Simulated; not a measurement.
All numbers below come from an electronic-structure code, DFT PBE, scalar-relativistic, plane waves, PAW. Settings: cutoff 420 eV, Γ-centred meshes spaced at most about 0.3 Å⁻¹, and about 0.25 Å⁻¹ or finer for metals (2π included), Gaussian smearing. No spin polarisation.

Each guess is relaxed in cell and atoms at zero pressure, on a coarse mesh first where it starts far from rest and then on a converged one. The steps can't lower the symmetry of the start, but it can rise. Energies are static (0 K, no zero-point motion).

Two unrelaxed guesses for CsAs3:

A.

Space group Fm-3m (No. 225). a = 8.361 Å, b = 8.361 Å, c = 8.361 Å, α = 90.00°, β = 90.00°, γ = 90.00°
| atom | site | symmetry | x | y | z |
| --- | --- | --- | --- | --- | --- |
| Cs | 4b | m-3m | 0.5000 | 0.0000 | 0.0000 |
| As | 8c | -43m | 0.2500 | 0.2500 | 0.7500 |
| As | 4a | m-3m | 0.0000 | 0.0000 | 0.0000 |

B.

Space group P4/mmm (No. 123). a = 4.646 Å, b = 4.646 Å, c = 5.689 Å, α = 90.00°, β = 90.00°, γ = 90.00°
```
atom  site  symmetry       x       y       z
  Cs    1d     4/mmm  0.5000  0.5000  0.5000
  As    2g       4mm  0.0000  0.0000  0.6978
  As    1a     4/mmm  0.0000  0.0000  0.0000
```

Problem. Do they relax into the same structure? If not, which is lower?

Solution. No. B ends lower, by 0.45 eV/atom. A: Fm-3m at 36.5 Å³/atom → Fm-3m (BiF3 (D0_3) type) at 26.4 Å³/atom; B: P4/mmm at 30.7 Å³/atom → P4/mmm at 49.9 Å³/atom. Counting As atoms around Cs (those within 1.25 times the shortest such distance or 1.15 times the sum of covalent radii, 1.27 where that leaves under three; a plus sign parts nearer from farther groups), the end of A has Cs 8+6 and the end of B has Cs 8. The end of B holds As–As units of three or more atoms (shortest 2.21 Å); in the end of A the shortest As–As distance is 3.25 Å. End of A. Conventional cell: a = 7.501 Å. Cs has 8 As at 3.25 Å and 6 As at 3.75 Å; As on a site of symmetry -43m has 4 Cs at 3.25 Å, 4 As at 3.25 Å and 6 As at 3.75 Å; around As on a site of symmetry m-3m lie 8 As at 3.25 Å and 6 Cs at 3.75 Å. End of B. Conventional cell: a = 5.235 Å, c = 7.285 Å. Around Cs lie 8 As at 3.97 Å; As on a site of symmetry 4mm has 1 As at 2.21 Å, 1 As at 2.86 Å and 4 Cs at 3.97 Å; As on a site of symmetry 4/mmm is surrounded by 2 As at 2.21 Å.

Ends held by symmetry can be saddle points. Neither end is the lowest form computed: that has the Ni3Sn (D0_19) type, space group P6_3/mmc (No. 194) and lies 182 meV/atom below the better end. Even the lowest of the cells shown lies +0.15 eV/atom against the elements. Some candidate types were left out of the draw beforehand, so a known form may be missing.
